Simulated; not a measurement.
## Strain and the gap of BeBr2 (3R-MoS2 type)

BeBr2, 3R-MoS2 type, relaxed with r2SCAN+rVV10 in a plane-wave code. Space group R3m (No. 160), trigonal; conventional cell a = 3.430 Å, c = 19.328 Å, 21.89 Å³ an atom. Be has 6 Br at 2.50 Å; Br has 3 Be at 2.50 Å.

The axes x, y and z are those of this cell:
```yaml
crystal:
  lattice:
    - [1.71520, 0.99027, 6.44253]
    - [-1.71520, 0.99027, 6.44253]
    - [0.00000, -1.98054, 6.44253]
  atoms:
    - { symbol: Be, position: [0.00000, 0.00000, 0.00000] }
    - { symbol: Br, position: [0.41251, 0.41251, 0.41251] }
    - { symbol: Br, position: [0.25415, 0.25415, 0.25415] }
```

Unstrained: PBE gives an indirect gap of 3.025 eV, from T to L; the least direct gap is 3.380 eV at Γ. The r2SCAN gap is indirect, 3.510 eV (T to L), below the direct gap of 4.038 eV at L. HSE06 gives an indirect gap of 4.008 eV, from T to L; the least direct gap is 4.456 eV at Γ. Meshes: PBE 8×8×8, r2SCAN 8×8×8, HSE06 6×6×6. Strains are changes of length per length. After each strain the atoms were relaxed again with r2SCAN+rVV10 within the symmetry that the strain leaves, so tilts or polar shifts that break it weren't tested; points keep the names that they have in the unstrained zone. (Calculated; spin-unpolarised; the phase may be known or hypothetical.)

Changes of the least gap in eV (an overlap counts as a negative gap):

| strain | volume change (%) | space group | PBE | r2SCAN | HSE06 |
| --- | --- | --- | --- | --- | --- |
| epitaxial -1.0 % in the xy plane, free normal strain -0.01 % | -2.0 | R3m | -0.089 | -0.093 | -0.096 |
| isotropic +0.5 % on every length | +1.5 | R3m | +0.041 | +0.044 | +0.044 |
| uniaxial -3.0 % along z | -3.0 | R3m | -0.007 | 0.000 | -0.004 |
| isotropic +2.5 % on every length | +7.7 | R3m | +0.116 | +0.182 | +0.185 |

Epitaxial -1.0 % in the xy plane, free normal strain -0.01 %. HSE06: the gap goes from 4.008 to 3.912 eV (-0.096 eV). Stress change with PBE, compression positive: xx +1.60, yy +1.60, zz +0.10 GPa.

Isotropic +0.5 % on every length. HSE06: the gap goes from 4.008 to 4.052 eV (+0.044 eV). Stress change with PBE, compression positive: xx -0.76, yy -0.76, zz -0.19 GPa. For HSE06, dE_g/d ln V = 3.0 eV over this step.

Uniaxial -3.0 % along z, other directions held. HSE06: the gap goes from 4.008 to 4.004 eV (-0.004 eV). Stress change with PBE, compression positive: xx +0.14, yy +0.14, zz +1.27 GPa.

Isotropic +2.5 % on every length. HSE06: the gap goes from 4.008 to 4.193 eV (+0.185 eV). Stress change with PBE, compression positive: xx -3.34, yy -3.34, zz -0.79 GPa. For HSE06, dE_g/d ln V = 2.5 eV over this step.

Spin-orbit coupling is left out.

Wall-clock times with 3 atoms in the input: PBE single point (5 runs), 3 to 4.2 s each; r2SCAN single point (5 runs), 8.7 to 12 s each; HSE06 single point (5 runs), 3.3 to 3.9 min each. They ran on 2 threads (processor not recorded). Each time covers all that its run computed. The program was a development build.
